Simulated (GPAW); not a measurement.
Runs of GPAW 26.7.0 on GaBi. Symmetry: Fm-3m, No. 225, cubic system. Conventional cell: a = 5.998 Å, b = 5.998 Å, c = 5.998 Å, α = 90.00°, β = 90.00°, γ = 90.00°. Ga (site symmetry m-3m) has 6 Bi at 3.00 Å as nearest neighbours. Around Bi (site symmetry m-3m) lie 6 Ga at 3.00 Å. The cell was built by a generator and needn't be a form met in nature.

```tsv
level	potentials or basis	eigensolver	gap on the mesh (eV)	pressure (GPa)	relaxed volume (Å³/atom)
PBE	GPAW PAW data sets (gpaw-data 1.2.1), pw	-	none	0.0	26.82
revPBE	the program's PAW data sets (release 1.2.1) made for this functional, pw	-	none	0.0	27.43
PBEsol	PAW data sets generated in the run's folder for this functional, pw	-	none	0.0	(b)
BLYP	PAW data sets generated in the run's folder for this functional, pw	davidson	none	0.0	(a)
RPBE	the program's PAW data sets (release 1.2.1) made for this functional, pw	-	none	0.0	27.67
```

Alike in all rows: task relaxation of cell and atoms; no spin polarisation; cell relaxed; k mesh 8 × 8 × 8; cutoff (eV) 600; smearing fermi-dirac 0.05 eV.

**Question.** Estimate the missing entries.

**Answer.** (a) 29.20; (b) 25.41.

Caveats: the real-space grid changes only in steps as the cell moves; spin-orbit coupling is left out, which moves the levels of the heavy elements.

A k mesh can miss the band edges, and the runs leave out spin-orbit coupling on Bi, Ga.

A gap of «none» marks a metal or a gap under the smearing width.

Wall times with 2 atoms in the input: PBE cell relaxation, 46 s; revPBE cell relaxation, 48 s; RPBE cell relaxation, 49 s; BLYP cell relaxation, 65 s; PBEsol cell relaxation, 70 s. They ran on one thread of Arm Neoverse V1. Each time covers all that its run computed. The hosts were shared with other jobs.
